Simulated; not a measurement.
Input, command and steps of a relaxation.

```yaml
crystal:
  lattice:
    - [4.5522607498, 0.0, 0.0]
    - [0.0, 4.5522607498, 0.0]
    - [0.0, 0.0, 7.2597222993]
  atoms:
    - { symbol: Sr, position: [0.5, 0.0, 0.67] }
    - { symbol: Sr, position: [0.0, 0.5, 0.33] }
    - { symbol: In, position: [0.0, 0.0, 0.0] }
    - { symbol: In, position: [0.5, 0.5, 0.0] }
    - { symbol: Pt, position: [0.5, 0.0, 0.2056] }
    - { symbol: Pt, position: [0.0, 0.5, 0.7944] }
basis:
  ecutwfc: 420
kpoints:
  mp_grid: { grid: [4, 4, 4] }
hamiltonian:
  xc: pbesol
scf:
  occupations: { method: gaussian, width: 0.1 }
  lower_state_search: "off"
output:
  forces: true
  stress: true
  eigenvalues: true
relax:
  adjacent_minimum: "off"
  f_tol: 0.04
  max_steps: 70
  cell: { stress_tol: 0.4 }
```

```bash
dft run input.yaml --threads 1 --pin off --max-ram 2560MiB --backend cpu --events-out ev --progress --plain --runs-dir out
```

All numbers below come from DFT PBEsol, scalar-relativistic, plane waves, PAW.

Of 4 frames 3 are shown, positions in Å and forces in eV/Å; the SCF threshold varies from step to step. Steps run on the plane waves of an earlier cell, with a Pulay correction in the pressure. The basis is chosen afresh for the last frame, the zero of the energies, and at times for earlier ones too; energy and pressure can step there, also at an unchanged geometry. Where two frames share a geometry here, they differ by under 2 meV/atom and 0.3 GPa.

```xyz
6
Lattice="4.5523 0.0000 0.0000 0.0000 4.5523 0.0000 0.0000 0.0000 7.2597" Properties=species:S:1:pos:R:3:forces:R:3 pbc="T T T" step=1 free_energy_over_end_meV_per_atom=34.34 pressure_GPa=2.01
Sr    2.2761    0.0000    4.8640    0.0000    0.0000   -1.0444
Sr    0.0000    2.2761    2.3957    0.0000    0.0000    1.0444
In    0.0000    0.0000    0.0000    0.0000    0.0000    0.0000
In    2.2761    2.2761    0.0000    0.0000    0.0000    0.0000
Pt    2.2761    0.0000    1.4926    0.0000    0.0000    0.2871
Pt    0.0000    2.2761    5.7671    0.0000    0.0000   -0.2871
6
Lattice="4.5754 0.0000 0.0000 0.0000 4.5754 0.0000 0.0000 0.0000 7.3047" Properties=species:S:1:pos:R:3:forces:R:3 pbc="T T T" step=2 free_energy_over_end_meV_per_atom=2.01 pressure_GPa=-0.80
Sr    2.2877    0.0000    4.6974    0.0000    0.0000    0.1341
Sr    0.0000    2.2877    2.6072    0.0000    0.0000   -0.1341
In    0.0000    0.0000    0.0000    0.0000    0.0000    0.0000
In    2.2877    2.2877    0.0000    0.0000    0.0000    0.0000
Pt    2.2877    0.0000    1.5276    0.0000    0.0000    0.1116
Pt    0.0000    2.2877    5.7770    0.0000    0.0000   -0.1116
6
Lattice="4.5529 0.0000 0.0000 0.0000 4.5529 0.0000 0.0000 0.0000 7.2732" Properties=species:S:1:pos:R:3:forces:R:3 pbc="T T T" step=4 free_energy_over_end_meV_per_atom=0.00 pressure_GPa=-0.12
Sr    2.2764    0.0000    4.6912    0.0000    0.0000    0.0263
Sr    0.0000    2.2764    2.5821    0.0000    0.0000   -0.0263
In    0.0000    0.0000    0.0000    0.0000    0.0000    0.0000
In    2.2764    2.2764    0.0000    0.0000    0.0000    0.0000
Pt    2.2764    0.0000    1.5513    0.0000    0.0000   -0.0118
Pt    0.0000    2.2764    5.7219    0.0000    0.0000    0.0118
```

The start puts this composition into another compound's structure type, which needn't suit it. At the end the space group is P4/nmm (tolerance 0.05 Å).

The run took 42 s on 1 thread of Arm Neoverse V1, with other jobs on the host, peak memory 0.42 GiB.

The k mesh is coarse. Spin–orbit coupling is left out, which can shift energies with elements as heavy as these.